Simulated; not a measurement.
**YAlSe₃ in 6 trial structures**

YAlSe₃ was placed in 6 structures, borrowed from other compounds or built from prototypes, and relaxed with PBEsol and then r2SCAN+rVV10 in a plane-wave code, symmetry kept. Energies are static, from a final single point; gaps are the least over its mesh and special points. All cells are spin-unpolarised, without nuclear motion, and some may be hypothetical.

```tsv
start	ends in	volume (Å³/atom)	energy, r2SCAN+rVV10 (meV/atom)	gap, r2SCAN+rVV10 (eV)	shaken (PBEsol)
KZnF3 type (No. 221)	Pm-3m	22.84	505	metal	falls 282 meV
CsInF3 type (No. 225)	Pm-3m	22.86	505	metal	not tested
SrTiO3 type (No. 140)	I4/mcm	22.42	194	0.62	not tested
NaNbO3 type (No. 148)	R-3	24.23	0	1.81	not tested
BiSbTe3 type (No. 160)	R3m	24.68	59	1.65	falls 4 meV
NaNbO3 type (No. 161)	R3c	24.03	24	1.99	not tested
```
Energies count from the lowest cell; the last column tells what a randomly displaced small cell does when relaxed without symmetry, which tests only the distortions that fit it.

Of the symmetric cells the lowest is the one started from NaNbO3 type (No. 148), which ends in R-3 (No. 148), 24 meV an atom below the next (NaNbO3 type (No. 161)). Other structures, not tried here, could lie lower.

The start from KZnF3 type (No. 221) relaxes into the same structure as CsInF3 type (No. 225). The cells shaken are PBEsol's, whose volumes can differ from those tabled by ten per cent. The falls are PBEsol's, in meV an atom on the shaken cell's own mesh; a cell that falls isn't a minimum, and its place in the table may change once it distorts.

The cells in order of energy (the first three):
- NaNbO3 type (No. 148): R-3, 24.23 Å³ an atom. Around Y lie 6 Se at 2.80–2.88 Å; around Al lie 6 Se at 2.55–2.60 Å; around Se lie 2 Al at 2.55–2.60 Å and 2 Y at 2.80–2.88 Å.
- NaNbO3 type (No. 161): R3c, 24.03 Å³ an atom. Around Y lie 6 Se at 2.82–2.87 Å; around Al lie 6 Se at 2.52–2.67 Å; around Se lie 2 Al at 2.52–2.67 Å and 2 Y at 2.82–2.87 Å.
- BiSbTe3 type (No. 160): R3m, 24.68 Å³ an atom. Around Al lie 6 Se at 2.51–2.83 Å; around Y lie 6 Se at 2.70–2.98 Å; around Se lie 3 Al at 2.83 Å and 3 Y at 2.98 Å; around Se lie 3 Y at 2.70 Å; around Se lie 3 Al at 2.51 Å.

The lowest symmetric cell:
```yaml
crystal:
  lattice:
    - [3.37188, 1.94675, 6.15234]
    - [-3.37188, 1.94675, 6.15234]
    - [0.00000, -3.89351, 6.15234]
  atoms:
    - { symbol: Y, position: [0.64951, 0.64951, 0.64951] }
    - { symbol: Y, position: [0.35049, 0.35049, 0.35049] }
    - { symbol: Al, position: [0.84095, 0.84095, 0.84095] }
    - { symbol: Al, position: [0.15905, 0.15905, 0.15905] }
    - { symbol: Se, position: [0.05291, 0.78213, 0.43510] }
    - { symbol: Se, position: [0.78213, 0.43510, 0.05291] }
    - { symbol: Se, position: [0.43510, 0.05291, 0.78213] }
    - { symbol: Se, position: [0.94709, 0.21787, 0.56490] }
    - { symbol: Se, position: [0.21787, 0.56490, 0.94709] }
    - { symbol: Se, position: [0.56490, 0.94709, 0.21787] }
```

The runs are scalar-relativistic, without spin-orbit coupling.

Wall times with 5 to 10 atoms in the input: r2SCAN+rVV10 single point (6 runs), 5 to 50 s each; PBEsol relaxation (8 runs), 3 s to 11 min each; r2SCAN+rVV10 relaxation (6 runs), 15 s to 2.7 min each. They ran on 2 to 4 threads of various AMD EPYC and Arm Neoverse processors. Launch command of the longest: `dft run input.yaml --threads 2 --pin off --max-ram 2211MiB --backend cpu --events-out ev --progress --plain --runs-dir out`. Each time covers all that its run computed. The hosts were shared, so the times are rough. The program was a development build.
